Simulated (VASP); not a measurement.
# Ga2HN2 in VASP: single point with r2SCAN

Aim: the single point of Ga2HN2 with r2SCAN.

All numbers are computed with VASP 6.6.1; they aren't measurements. Logs are shortened: lines on timing, memory, paths and dates and some standing lists are left out, and cuts for length are marked.

**1. The structure**

The cell holds a slab with vacuum, 20 atoms: a = 3.189 Å, b = 5.185 Å, c = 25.206 Å, α = 90.00°, β = 90.00°, γ = 90.00°.

The cell was built by a generator and needn't be a form met in nature.

**2. Single point, r2SCAN**

POSCAR reads:

```
Ga2HN2
1.0
    3.1890000000      0.0000000000      0.0000000000
    0.0000000000      5.1850000000      0.0000000000
    0.0000000000      0.0000000000     25.2058500000
N Ga H
8 8 4
Direct
    1.0000000000      0.1317750000      0.3192060000
    0.5000000000      0.6230000000      0.3539090000
    0.5000000000      0.1242830000      0.4263490000
    0.0000000000      0.6241520000      0.4629360000
    1.0000000000      0.1240480000      0.5358530000
    0.5000000000      0.6243030000      0.5721730000
    0.5000000000      0.1240800000      0.6452330000
    0.0000000000      0.6308470000      0.6790120000
    1.0000000000      0.5129470000      0.3146450000
    0.5000000000      0.0000000000      0.3539090000
    0.5000000000      0.5015130000      0.4263220000
    0.0000000000      0.0007990000      0.4630300000
    1.0000000000      0.5008070000      0.5356190000
    0.5000000000      0.0014420000      0.5726300000
    0.5000000000      0.4973570000      0.6442810000
    0.0000000000      0.0114370000      0.6843000000
    1.0000000000      0.0641180000      0.2812360000
    1.0000000000      0.6027560000      0.2556600000
    0.0000000000      0.0997060000      0.7433650000
    0.0000000000      0.5758027835      0.7094910157
```

INCAR.step1 reads:

```
ALGO = Normal
DIPOL = 0.5 0.5 0.499
EDIFF = 1E-4
ENCUT = 520
GGA = PE
IDIPOL = 3
ISMEAR = 0
LASPH = True
LCHARG = False
LDIPOL = True
LREAL = Auto
LWAVE = True
NBANDS = 90
NELM = 100
PREC = Accurate
SIGMA = 0.01
```

INCAR.step2 reads:

```
ALGO = Normal
DIPOL = 0.5 0.5 0.499
EDIFF = 1E-6
ENCUT = 520
IDIPOL = 3
ISIF = 2
ISMEAR = 0
ISTART = 1
LASPH = True
LCHARG = False
LDIPOL = True
LMIXTAU = True
LREAL = Auto
LWAVE = False
METAGGA = R2SCAN
NBANDS = 90
NELM = 100
PREC = Accurate
SIGMA = 0.01
```

KPOINTS reads:

```
k-points
0
Gamma
  6 4 1
```

Potentials or basis: VASP PAW PBE potentials, release 64 (N, Ga_d, H).

Run with:

```bash
$ cat potpaw_PBE.64/N/POTCAR potpaw_PBE.64/Ga_d/POTCAR potpaw_PBE.64/H/POTCAR > POTCAR
$ cp INCAR.step1 INCAR
$ mpirun -np 1 vasp_std > vasp.out
$ cp INCAR.step2 INCAR
$ mpirun -np 1 vasp_std > vasp.out
```

OUTCAR:

```text
EDIFF = 1E-6
   ENCUT = 520
   ISIF = 2
   ISMEAR = 0
   ISTART = 1
   LASPH = True
   LREAL = Auto
   METAGGA = R2SCAN
   NELM = 100
   PREC = Accurate

 ion  position               nearest neighbor table
   1  0.000  0.132  0.319-  17 1.02  10 1.94  10 1.94   9 1.98
   2  0.500  0.623  0.354-  11 1.93  10 1.95   9 1.96   9 1.96
   3  0.500  0.124  0.426-  10 1.94  12 1.95  12 1.95  11 1.96
   4  0.000  0.624  0.463-  13 1.94  11 1.95  11 1.95  12 1.95
   5  0.000  0.124  0.536-  12 1.94  14 1.95  14 1.95  13 1.95
   6  0.500  0.624  0.572-  15 1.93  13 1.95  13 1.95  14 1.96
[... 8 lines left out ...]
  15  0.500  0.497  0.644-   6 1.93   7 1.94   8 1.95   8 1.95
  16  0.000  0.011  0.684-  19 1.56   7 1.96   7 1.96   8 1.98
  17  0.000  0.064  0.281-   1 1.02
  18  0.000  0.603  0.256-   9 1.56
  19  0.000  0.100  0.743-  16 1.56
  20  0.000  0.576  0.709-   8 0.82

  LATTYP: Found a simple orthorhombic cell.
 ALAT       =     3.1890000000
 B/A-ratio  =     1.6259015365
 C/A-ratio  =     7.9039981185

  Lattice vectors:

 A1 = (   3.1890000000,   0.0000000000,   0.0000000000)
 A2 = (   0.0000000000,   5.1850000000,   0.0000000000)
 A3 = (   0.0000000000,   0.0000000000,  25.2058500000)

Analysis of symmetry for initial positions (statically):
=====================================================================
 Subroutine PRICEL returns:
 Original cell was already a primitive cell.

 Routine SETGRP: Setting up the symmetry group for a
 simple orthorhombic supercell.

 Subroutine GETGRP returns: Found  2 space group operations
 (whereof  2 operations were pure point group operations)
 out of a pool of  8 trial point group operations.

The static configuration has the point symmetry C_1h.

Analysis of symmetry for dynamics (positions and initial velocities):
=====================================================================
 Subroutine PRICEL returns:
 Original cell was already a primitive cell.

 Routine SETGRP: Setting up the symmetry group for a
 simple orthorhombic supercell.

 Subroutine GETGRP returns: Found  2 space group operations
 (whereof  2 operations were pure point group operations)
 out of a pool of  8 trial point group operations.

The dynamic configuration has the point symmetry C_1h.

 Subroutine INISYM returns: Found  2 space group operations
 (whereof  2 operations are pure point group operations),
 and found     1 'primitive' translations

----------------------------------------------------------------------------------------

                                     Primitive cell

  volume of cell :     416.7778

  direct lattice vectors                    reciprocal lattice vectors
     3.189000000  0.000000000  0.000000000     0.313577924  0.000000000  0.000000000
     0.000000000  5.185000000  0.000000000     0.000000000  0.192864031  0.000000000
     0.000000000  0.000000000 25.205850000     0.000000000  0.000000000  0.039673330

  length of vectors
     3.189000000  5.185000000 25.205850000     0.313577924  0.192864031  0.039673330

  position of ions in fractional coordinates (direct lattice)
     0.000000000  0.131775000  0.319206000
     0.500000000  0.623000000  0.353909000
     0.500000000  0.124283000  0.426349000
     0.000000000  0.624152000  0.462936000
     0.000000000  0.124048000  0.535853000
     0.500000000  0.624303000  0.572173000
[... 12 lines left out ...]
     0.000000000  0.099706000  0.743365000
     0.000000000  0.575802784  0.709491016

  ion indices of the primitive-cell ions
   primitive index   ion index
                 1           1
                 2           2
                 3           3
                 4           4
                 5           5
                 6           6
[... 12 lines left out ...]
                19          19
                20          20

----------------------------------------------------------------------------------------

 KPOINTS: k-points

Automatic generation of k-mesh.
 Grid dimensions read from file:
 generate k-points for:    6    4    1

 Generating k-lattice:

  Cartesian coordinates                     Fractional coordinates (reciprocal lattice)
     0.052262987  0.000000000  0.000000000     0.166666667  0.000000000  0.000000000
     0.000000000  0.048216008  0.000000000     0.000000000  0.250000000  0.000000000
     0.000000000  0.000000000  0.039673330     0.000000000  0.000000000  1.000000000

  Length of vectors
     0.052262987  0.048216008  0.039673330

  Shift w.r.t. Gamma in fractional coordinates (k-lattice)
     0.000000000  0.000000000  0.000000000

 Subroutine IBZKPT returns following result:
 ===========================================

 Found     12 irreducible k-points:

 Following reciprocal coordinates:
            Coordinates               Weight
  0.000000  0.000000  0.000000      1.000000
  0.166667  0.000000  0.000000      2.000000
  0.333333  0.000000  0.000000      2.000000
  0.500000  0.000000  0.000000      1.000000
  0.000000  0.250000  0.000000      2.000000
  0.166667  0.250000  0.000000      4.000000
  0.333333  0.250000  0.000000      4.000000
  0.500000  0.250000  0.000000      2.000000
  0.000000  0.500000  0.000000      1.000000
  0.166667  0.500000  0.000000      2.000000
  0.333333  0.500000  0.000000      2.000000
  0.500000  0.500000  0.000000      1.000000
   k-points           NKPTS =     12   k-points in BZ     NKDIM =     12   number of bands    NBANDS=     90
   number of dos      NEDOS =    301   number of ions     NIONS =     20
   total plane-waves  NPLWV = 184320
   dimension x,y,z NGX =    24 NGY =   40 NGZ =  192
   dimension x,y,z NGXF=    48 NGYF=   80 NGZF=  384
   ions per type =               8   8   4
   NGX,Y,Z   is equivalent  to a cutoff of  12.51, 12.83, 12.66 a.u.
   NGXF,Y,Z  is equivalent  to a cutoff of  25.02, 25.65, 25.33 a.u.
 SYSTEM =  unknown system
   PREC   = accura    normal or accurate (medium, high low for compatibility)
   ISTART =      1    job   : 0-new  1-cont  2-samecut
   ICHARG =      0    charge: 1-file 2-atom 10-const
   ISPIN  =      1    spin polarized calculation?
   LNONCOLLINEAR =      F non collinear calculations
   LSORBIT =      F    spin-orbit coupling
   LASPH  =      T    aspherical Exc in radial PAW
   ENCUT  =  520.0 eV  38.22 Ry    6.18 a.u.   5.93  9.64 46.87*2*pi/ulx,y,z
   NELM   =    100;   NELMIN=  2; NELMDL=  0     # of ELM steps
   EDIFF  = 0.1E-05   stopping-criterion for ELM
   LREAL  =      T    real-space projection
   EDIFFG = 0.1E-04   stopping-criterion for IOM
   NSW    =      0    number of steps for IOM
   IBRION =     -1    ionic relax: 0-MD 1-quasi-New 2-CG
   NFREE  =      0    steps in history (QN), initial steepest desc. (CG)
   ISIF   =      2    stress and relaxation
   ISYM   =      2    0-nonsym 1-usesym 2-fastsym
   POTIM  = 0.5000    time-step for ionic-motion
   TEBEG  =    0.0;   TEEND  =   0.0 temperature during run
   PSTRESS=    0.0 pullay stress
   NELECT =     148.0000    total number of electrons
   NUPDOWN=      -1.0000    fix difference up-down
   EMIN   =  10.00;   EMAX   =-10.00  energy-range for DOS
   EFERMI =   0.00;   METHOD = LEGACY
   ISMEAR =     0;   SIGMA  =   0.01  broadening in eV -4-tet -1-fermi 0-gaus
   EFERMI_NEDOS =   21; number of points for ismear=-14 and -15
   IALGO  =     38    algorithm
   IMIX   =      4    mixing-type and parameters
     AMIX     =   0.40;   BMIX     =  1.00
     AMIX_MAG =   1.60;   BMIX_MAG =  1.00
  volume/ion in A,a.u.               =      20.84       140.63
  Fermi-wavevector in a.u.,A,eV,Ry     =   1.159295  2.190749 18.285744  1.343964
  Thomas-Fermi vector in A             =   2.295889
   LORBIT       =      0    0 simple, 1 ext, 2 COOP (PROOUT), +10 PAW based schemes
   METAGGA = R2SCAN    functional components
   LHFCALC =     F    Hartree Fock is set to
   AEXX    =    0.0000 exact exchange contribution
   IVDW    =     0    specifies the selected vdW correction
   LEPSILON=     F    determine dielectric tensor
   LRPA    =     F    only Hartree local field effects (RPA)
 non-spin polarized calculation
 Gauss-broadening in eV      SIGMA  =   0.01
  energy-cutoff  :      520.00
  volume of cell :      416.78
 maximum number of plane-waves:     11272
 NGX is ok and might be reduce to    24
   NGX = 11   NGY = 19   NGZ = 93

 number of electron     147.9999976 magnetization

 dipolmoment           0.000000      0.000000      0.011514 electrons x Angstroem

 Free energy of the ion-electron system (eV)
  ---------------------------------------------------
  ext. energy  EPLUGINS =         0.00000000
  ---------------------------------------------------
  free energy    TOTEN  =      -187.59370747 eV

  energy without entropy =     -187.59370747  energy(sigma->0) =     -187.59370747

 E-fermi :  -0.9586     XC(G=0):  -6.3298

 val. band max:       -1.0296735272   @ k =   0.0000   0.0000   0.0000
 cond. band min:       2.1731959067   @ k =   0.0000   0.0000   0.0000
 fundamental gap:      3.2028694340
 Fermi energy:        -0.9586410405

 k-point     1 :       0.0000    0.0000    0.0000
  band No.  band energies     occupation
      1     -18.7885      2.00000
      2     -17.8713      2.00000
      3     -17.4289      2.00000
      4     -17.0043      2.00000
      5     -16.6638      2.00000
      6     -16.6309      2.00000
[... 78 lines left out ...]
     85       5.7062      0.00000
     86       5.7608      0.00000

 k-point     2 :       0.1667    0.0000    0.0000
  band No.  band energies     occupation
      1     -18.6995      2.00000
      2     -17.7445      2.00000
      3     -17.2815      2.00000
      4     -16.9202      2.00000
      5     -16.6106      2.00000
      6     -16.5842      2.00000
[... 879 lines left out ...]
     85       6.8814      0.00000
     86       6.9598      0.00000

 k-point    12 :       0.5000    0.5000    0.0000
  band No.  band energies     occupation
      1     -18.4086      2.00000
      2     -17.3661      2.00000
      3     -16.5786      2.00000
      4     -16.5713      2.00000
      5     -16.5234      2.00000
      6     -16.5176      2.00000
[... 78 lines left out ...]
     85       7.3067      0.00000
     86       7.3513      0.00000
 [bands above 86 left out]

------------------------ aborting loop because EDIFF is reached ----------------------------------------

 vacuum level on the upper side and lower side of the slab       (xc-potential included)         0.071        -0.052

  FORCE on cell =-STRESS in cart. coord.  units (eV):
  Direction    XX          YY          ZZ          XY          YZ          ZX
  --------------------------------------------------------------------------------------
  -------------------------------------------------------------------------------------
  Total        0.1714860      2.8027791     13.6269051      0.0000000     -4.5867542      0.0000000
  in kB        0.6592266     10.7744431     52.3845462      0.0000000    -17.6323996      0.0000000
  external PRESSURE =      21.2727386 kB  Pullay stress =       0.0000000 kB

 VOLUME and BASIS-vectors are now :
 -----------------------------------------------------------------------------
  energy-cutoff  :      520.00
  volume of cell :      416.78
      direct lattice vectors                 reciprocal lattice vectors
     3.189000000  0.000000000  0.000000000     0.313577924  0.000000000  0.000000000
     0.000000000  5.185000000  0.000000000     0.000000000  0.192864031  0.000000000
     0.000000000  0.000000000 25.205850000     0.000000000  0.000000000  0.039673330

 POSITION                                       TOTAL-FORCE (eV/Angst)
 -----------------------------------------------------------------------------------
      0.00000      0.68325      8.04586         0.000000      0.024621      0.012694
      1.59450      3.23025      8.92058         0.000000      0.239845     -0.150676
      1.59450      0.64441     10.74649         0.000000      0.008640     -0.004010
      0.00000      3.23623     11.66870         0.000000      0.005434     -0.009578
      0.00000      0.64319     13.50663         0.000000      0.004386      0.001348
      1.59450      3.23701     14.42211         0.000000      0.000274     -0.002158
[... 12 lines left out ...]
      0.00000      0.51698     18.73715         0.000000     -0.001558     -0.002468
      0.00000      2.98554     17.88332         0.000000     -5.928466     16.136926
 -----------------------------------------------------------------------------------
    total drift:                                0.000000     -0.160541      0.087602

  FREE ENERGIE OF THE ION-ELECTRON SYSTEM (eV)
  ---------------------------------------------------
  free  energy   TOTEN  =      -187.5937074707 eV

  energy  without entropy=     -187.5937074707  energy(sigma->0) =     -187.59370747

 vacuum level on the upper side and lower side of the slab         5.077         4.950
```

It took 25 min on 1 thread of Intel Xeon 6975P-C (Granite Rapids), shared host; peak memory 0.66 GiB.

Results:

* Free energy: -187.5937 eV
* Largest force: 17.191 eV/Å
* Band gap on the k mesh: 3.20 eV, direct

Forces in eV/Å, atoms in the order of the input:
```
N     0.000   0.025   0.013
N     0.000   0.240  -0.151
N     0.000   0.009  -0.004
N     0.000   0.005  -0.010
N     0.000   0.004   0.001
N     0.000   0.000  -0.002
N     0.000   0.028   0.011
N     0.000   5.850 -15.830
Ga    0.000   0.011  -0.039
Ga    0.000  -0.268   0.153
Ga    0.000  -0.004   0.016
Ga    0.000  -0.022   0.007
Ga    0.000   0.001   0.017
Ga    0.000  -0.025  -0.008
Ga    0.000   0.050  -0.195
Ga    0.000   0.034   0.003
H     0.000  -0.022  -0.090
H     0.000   0.015  -0.029
H     0.000  -0.002  -0.002
H     0.000  -5.928  16.137
```

Caveat: the PAW data sets were made with another functional, which shifts forces and pressure a little. r2SCAN opens gaps a little over a GGA but as a rule still falls short of measured ones.
